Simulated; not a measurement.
# Al started on a Si site in zincblende SiC, 64 atoms, charge 0

All numbers come from an electronic-structure code (PAW, plane waves, no spin–orbit coupling) at the single k point (¼, ¼, ¼) without its symmetry partners. The atoms were relaxed with PBEsol in a fixed cell; other functionals are single points on those atoms unless said otherwise. The valence top and gap of the host come from its small cell on a dense mesh, with the band extrema sought between the mesh points, lined up by the mean potential, PBEsol gap 1.24 eV, r²SCAN gap 1.71 eV.

Relaxed structure:

```cif
data_structure
_symmetry_space_group_name_H-M 'P 1'
_symmetry_Int_Tables_number 1
_cell_length_a 8.7137
_cell_length_b 8.7137
_cell_length_c 8.7137
_cell_angle_alpha 90.000
_cell_angle_beta 90.000
_cell_angle_gamma 90.000
_cell_volume 661.62
loop_
_atom_site_label
_atom_site_type_symbol
_atom_site_fract_x
_atom_site_fract_y
_atom_site_fract_z
_atom_site_occupancy
Si1 Si 0.00006 0.00031 0.00017 1
Si2 Si 0.00008 0.99984 0.50100 1
Si3 Si 0.00008 0.50125 0.99978 1
Si4 Si 0.00019 0.49999 0.49990 1
Si5 Si 0.50012 0.99980 0.99970 1
Si6 Si 0.50005 0.00016 0.49991 1
Si7 Si 0.50004 0.50000 0.00007 1
Si8 Si 0.25021 0.25012 0.00012 1
Si9 Si 0.24974 0.24982 0.50106 1
Si10 Si 0.25018 0.75018 0.00014 1
Si11 Si 0.25033 0.75031 0.49936 1
Si12 Si 0.74975 0.25030 0.99985 1
Si13 Si 0.75029 0.25004 0.50039 1
Si14 Si 0.75005 0.75034 0.99969 1
Si15 Si 0.75003 0.75025 0.50157 1
Si16 Si 0.25020 0.00016 0.24997 1
Si17 Si 0.25016 0.00020 0.75004 1
Si18 Si 0.24979 0.50117 0.24980 1
Si19 Si 0.25032 0.49962 0.75019 1
Si20 Si 0.74978 0.99998 0.25015 1
Si21 Si 0.75007 0.99979 0.75017 1
Si22 Si 0.75028 0.50061 0.24996 1
Si23 Si 0.74999 0.50166 0.75008 1
Si24 Si 0.00038 0.25056 0.25044 1
Si25 Si 0.00002 0.25029 0.74980 1
Si26 Si 0.00011 0.74998 0.25016 1
Si27 Si 0.99999 0.75014 0.74998 1
Si28 Si 0.50052 0.24948 0.24936 1
Si29 Si 0.49875 0.24976 0.75080 1
Si30 Si 0.49870 0.75091 0.24966 1
Si31 Si 0.50186 0.75023 0.75010 1
Al1 Al 0.49952 0.50143 0.50113 1
C1 C 0.12524 0.12514 0.12506 1
C2 C 0.12441 0.12413 0.62511 1
C3 C 0.12447 0.62517 0.12411 1
C4 C 0.12566 0.62508 0.62500 1
C5 C 0.62559 0.12397 0.12388 1
C6 C 0.62536 0.12492 0.62533 1
C7 C 0.62537 0.62543 0.12486 1
C8 C 0.63117 0.63067 0.63057 1
C9 C 0.37527 0.37510 0.12498 1
C10 C 0.36982 0.36831 0.63055 1
C11 C 0.37525 0.87625 0.12393 1
C12 C 0.37550 0.87506 0.62518 1
C13 C 0.87640 0.37480 0.12397 1
C14 C 0.87539 0.37532 0.62526 1
C15 C 0.87546 0.87510 0.12499 1
C16 C 0.87623 0.87589 0.62504 1
C17 C 0.37526 0.12498 0.37501 1
C18 C 0.37521 0.12401 0.87617 1
C19 C 0.36988 0.63054 0.36839 1
C20 C 0.37550 0.62526 0.87504 1
C21 C 0.87640 0.12404 0.37472 1
C22 C 0.87542 0.12511 0.87500 1
C23 C 0.87549 0.62538 0.37522 1
C24 C 0.87616 0.62516 0.87575 1
C25 C 0.12550 0.37524 0.37520 1
C26 C 0.12466 0.37487 0.87583 1
C27 C 0.12469 0.87589 0.37482 1
C28 C 0.12530 0.87508 0.87501 1
C29 C 0.63208 0.36777 0.36777 1
C30 C 0.62531 0.37519 0.87498 1
C31 C 0.62535 0.87507 0.37508 1
C32 C 0.62534 0.87603 0.87593 1
```

Chemical potentials μ are those of reference phases of the elements at zero temperature by the same functional (the usual solids, diamond for C, grey Sn, and the molecules H2, N2, O2, F2, Cl2, Br2 and S8).

```tsv
functional	E(defect) − E(host) − Σ nμ + q·E_VBM (eV)	monopole (eV)	alignment (eV)	formation energy at E_F = VBM (eV)	moment (μB)	wall time, shared host
PBEsol	1.94	0.00	0.00	1.94	1.0	49 s on 7 threads of Neoverse-V2 (relaxation)
```

Q: Estimate the formation energy and moment that r²SCAN gives on these atoms.

A: 1.82 eV at E_F = VBM, moment 1.0 μB.

r²SCAN one-electron levels near the gap (the ten most localised at most), from the host's valence top:

```
level (eV)  spin  filling  atoms sharing it  element of the atom with most weight
     -0.18    up     1.00              42.5                                spread
     -0.12    up     1.00              32.9                                spread
     -0.08  down     0.99              28.7                                spread
      0.03  down     0.01              24.4                                spread
```

All elements are taken at their own reference at once; growth conditions shift these energies, within the limits that competing phases set.

One k point and a cell of this size can leave errors of several tenths of an eV in such numbers.
